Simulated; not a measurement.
**EuInPt: one geometry, two states**

Aim: solve EuInPt (derived from a known structure by a point defect) from each of its saved states, at one geometry and mesh, and see which is lowest and how they differ.

All numbers below are computed with an electronic-structure code (DFT, PBE, plane waves, PAW).

## Step 1: Geometry

Cell: a = 7.635 Å, b = 4.477 Å, c = 8.480 Å, α = 88.65°, β = 89.11°, γ = 90.93°. Nearest neighbours (Å) of the first eight atoms: Pt1: 4 In at 2.82 to 3.06; Pt2: 3 In at 2.47 to 2.87; Pt3: 2 Pt at 2.57 to 2.93, 1 In at 2.88; In4: 3 In at 2.78 to 2.87, 1 Pt at 2.82; In5: 1 Pt at 2.47, 1 Eu at 2.72; In6: 3 Pt at 2.82 to 2.95, 2 Eu at 2.84 to 3.04, 1 In at 2.87; In7: 2 In at 2.78 to 2.83, 2 Pt at 2.88 to 3.06, 1 Eu at 3.01; Pt8: 2 Pt at 2.57 to 2.93, 1 In at 2.82.

The coordinates stand in the input below.

The states: A, Eu9 up, Eu10 up, Eu11 down, Eu12 down (collinear spin); B, Eu9 up, Eu10 up, Eu11 up, Eu12 up (collinear spin). Each run reads its own saved solution as saved_state.

## Step 2: Run from state A

Contents of input.yaml:

```yaml
crystal:
  lattice:
    - [7.634744, -0.061833, 0.058767]
    - [-0.036931, 4.476053, 0.052808]
    - [0.067062, 0.100895, 8.479237]
  atoms:
    - { symbol: Pt, position: [0.17341, 0.2451, 0.074113] }
    - { symbol: Pt, position: [0.333774, 0.707047, 0.548464] }
    - { symbol: Pt, position: [0.648155, 0.216778, 0.444151] }
    - { symbol: In, position: [0.842825, 0.776183, 0.931888] }
    - { symbol: In, position: [0.230083, 0.262935, 0.406366] }
    - { symbol: In, position: [0.211745, 0.774013, 0.861733] }
    - { symbol: In, position: [0.775743, 0.27231, 0.123288] }
    - { symbol: Pt, position: [0.726887, 0.760226, 0.617622] }
    - { symbol: Eu, position: [0.057561, 0.3074, 0.688022], spin: 7.0 }
    - { symbol: Eu, position: [0.474556, 0.750243, 0.188876], spin: 7.0 }
    - { symbol: Eu, position: [0.539387, 0.269209, 0.797891], spin: -7.0 }
    - { symbol: Eu, position: [0.986123, 0.718078, 0.304883], spin: -7.0 }
kpoints:
  mp_grid: { grid: [3, 4, 2], shift: [0.0, 0.5, 0.0] }
magnetization:
  spin_polarized: true
scf:
  occupations: { method: fermi_dirac, width: 0.0134 }
  lower_state_search: "off"
  max_iter: 200
hamiltonian:
  pseudopotentials: { kind: paw }
  xc: pbe
basis:
  ecutwfc: 420
  fft_grid_basis: typed
output:
  forces: true
  stress: true
  eigenvalues: true
  populations: true
  elf: true
  write_potential: true
  volumetric_format: npy
  dos:
    e_range: [-12, 8]
    de: 0.05
    projected: { site_lists: { Eu: [Eu], In: [In], Pt: [Pt] } }
    method: { smearing: { sigma: 0.1, scheme: gaussian } }
checkpoint:
  read: saved_state
```

## Step 4: Run from state B

Changes to input.yaml since step 2:

```diff
@@ -16,4 +16,4 @@
     - { symbol: Eu, position: [0.474556, 0.750243, 0.188876], spin: 7.0 }
-    - { symbol: Eu, position: [0.539387, 0.269209, 0.797891], spin: -7.0 }
-    - { symbol: Eu, position: [0.986123, 0.718078, 0.304883], spin: -7.0 }
+    - { symbol: Eu, position: [0.539387, 0.269209, 0.797891], spin: 7.0 }
+    - { symbol: Eu, position: [0.986123, 0.718078, 0.304883], spin: 7.0 }
 kpoints:
```

(Steps that only read results are left out.)

**Question.** What will these runs give? Wanted: for each run, free energy; largest site moment; size of the net moment; gap; pressure; largest force.

As calculated:

| state | free energy (meV/atom) | largest site moment (μB) | size of the net moment (μB/cell) | gap (eV) | pressure (GPa) | largest force (eV/Å) | SCF cycles |
| --- | --- | --- | --- | --- | --- | --- | --- |
| A | 2.2 | 6.71 | 0.26 | metal | 2.7 | 4.55 | 16 |
| B | 0.0 | 6.76 | 28.29 | metal | 2.7 | 4.59 | 15 |

**Reading.** State B lies lowest, 2.2 meV per atom under state A. The atoms are far from rest (forces to 4.6 eV/Å), so order and character hold for this geometry alone. Every run converged, so convergence alone does not show that a state is the lowest.

Caveats: an open f shell without a U or exact exchange, whose levels then sit too near the Fermi level; the k mesh is coarse for a cell without a gap.

Time and hardware: of two timed runs behind this (inputs of 12 atoms), the shorter took 51 s of wall time and the longer 59 s, on 2 threads (processor not recorded). The program was a development build.
